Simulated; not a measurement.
All numbers below come from DFT PBE, scalar-relativistic, plane waves, PAW. All cells share a 420 eV cutoff and Γ-centred k meshes spaced at most about 0.3 Å⁻¹ (about 0.25 or finer for metals, 2π included). No spin polarisation.

Formation energies are uncorrected and refer to the elements' standard structures at the same level (O₂ as a molecule).

These are static total energies at zero pressure. Only the structures computed here compete, so a lower one can exist. No dispersion correction is applied, so the spacing and binding between layers, chains or molecules are poorly described. Spin–orbit coupling, which can matter for Te, is left out. The reference form of Te is held partly by dispersion forces, which this level lacks.

A search for Ga2TeO3 gave 5 distinct relaxed structures. Coordination counts O or Te atoms around Ga (for each partner element, those within 1.25 times its shortest distance or 1.15 times the sum of covalent radii, where it is the nearest in units of that sum or under 1.3). Cells relaxed within their symmetry can be saddle points.

Q: What is the best candidate for Ga2TeO3?

A: The one with space group Cmmm (No. 65), reached from: SrCu2O3 type (Cmmm). It has a = 3.037 Å, b = 17.811 Å, c = 7.448 Å, 33.6 Å³/atom, no gap on the mesh. Around Ga lie 3 O at 1.77–1.78 Å; around Te lie 2 Te at 3.04 Å; around O on a site of symmetry m2m lie 2 Ga at 1.78 Å; O on a site of symmetry mmm has 2 Ga at 1.77 Å. Its energy over the elements is −0.96 eV/atom. It lies below the elements, which doesn't yet make it stable against other compounds or structures. An observed structure of this formula, if there is one, may be missing.

```cif
data_structure
_symmetry_space_group_name_H-M 'Cmmm'
_symmetry_Int_Tables_number 65
_cell_length_a 3.0373
_cell_length_b 17.8114
_cell_length_c 7.4483
_cell_angle_alpha 90.000
_cell_angle_beta 90.000
_cell_angle_gamma 90.000
_cell_volume 402.94
loop_
_atom_site_label
_atom_site_type_symbol
_atom_site_symmetry_multiplicity
_atom_site_Wyckoff_symbol
_atom_site_fract_x
_atom_site_fract_y
_atom_site_fract_z
_atom_site_occupancy
Ga1 Ga 4 i 0.50000 0.90055 0.00000 1
Te1 Te 2 d 0.00000 0.00000 0.50000 1
O1 O 4 i 0.00000 0.84862 0.00000 1
O2 O 2 b 0.50000 0.00000 0.00000 1
```

Q: How much higher is the P6/mmm structure with 12.6 Å³/atom and coordination Ga 9 (reached from: LuB2Os3 type (P6/mmm))?

A: 264 meV/atom. It has no gap on its mesh. It holds Te–Te chains (shortest 2.80 Å).

Q: How much higher is the R-3m structure with 15.2 Å³/atom and coordination Ga 7 (reached from: Li2Cu3Ge type (R-3m))?

A: 0.45 eV/atom. It has no gap on its mesh.
